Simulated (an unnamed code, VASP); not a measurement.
# Two plane-wave programs on Ge2Pt3

```
Ge Pt
1.0
     3.84586    0.00000    0.00000
     0.00000    3.84586    0.00000
     0.00000    0.00000    6.30273
Ge Pt
2 3
Direct
  0.00000 0.00000 0.71618
  0.50000 0.50000 0.27070
  0.50000 0.00000 0.97489
  0.00000 0.50000 0.97489
  0.00000 0.00000 0.33334
```

Change from the starting cell: species swapped into the Cu3Te2 type (P4mm, No. 99).

Alike in both runs: functional PBE; k mesh 4 × 4 × 4; occupations gaussian, width 0.1 eV; no spin polarisation.

The unnamed code relaxed the structure, and its values are those at the end. VASP's run is a single point on that final structure, the one shown.

|  | VASP | unnamed code |
| --- | --- | --- |
| version | VASP 6.6.1 | unnamed code |
| potentials or method | VASP PAW PBE potentials, release 64 (Ge_d, Pt) | scalar-relativistic, plane waves, PAW |
| plane-wave cutoff (eV) | 520 | 420 |
| valence electrons in the cell | 58 | 82 |

The unnamed code gave:

| Quantity | Value |
| --- | --- |
| gap on the k mesh at the Fermi level (eV) | none |
| pressure (GPa) | 0.0 |
| rms of the force components (eV/Å) | 0.007 |

Problem. What did VASP give for the same quantities?

Solution. gap on the k mesh at the Fermi level (eV): none; pressure (GPa): -0.1; rms of the force components (eV/Å): 0.005.

A gap of «none» marks a metal or a gap that the smearing closes. The two sets of potentials don't hold the same shells in valence.

Caveats: the k mesh is coarse (spacing up to 0.41 Å⁻¹), so the values aren't converged. The runs have no spin-orbit coupling, so splittings on Pt are missing.

Time and hardware:

|  | unnamed code | VASP |
| --- | --- | --- |
| wall time | 106 s | not given |
| run on | 1 thread | 1 core |
| processor | Intel Xeon at 2.5 GHz (Skylake/Cascade Lake) | Intel Xeon 6975P-C (Granite Rapids) |
| launch command | `dft run input.yaml --threads 1 --pin off --max-ram 2560MiB --backend cpu --events-out ev --progress --plain --runs-dir out` | `mpirun -np 1 vasp_std > vasp.out` |

Each run was timed once on a host shared with other jobs, which can slow it. The unnamed code's time covers its whole relaxation, of 9 steps. The unnamed code was a development build. These times show the scale of the cost.
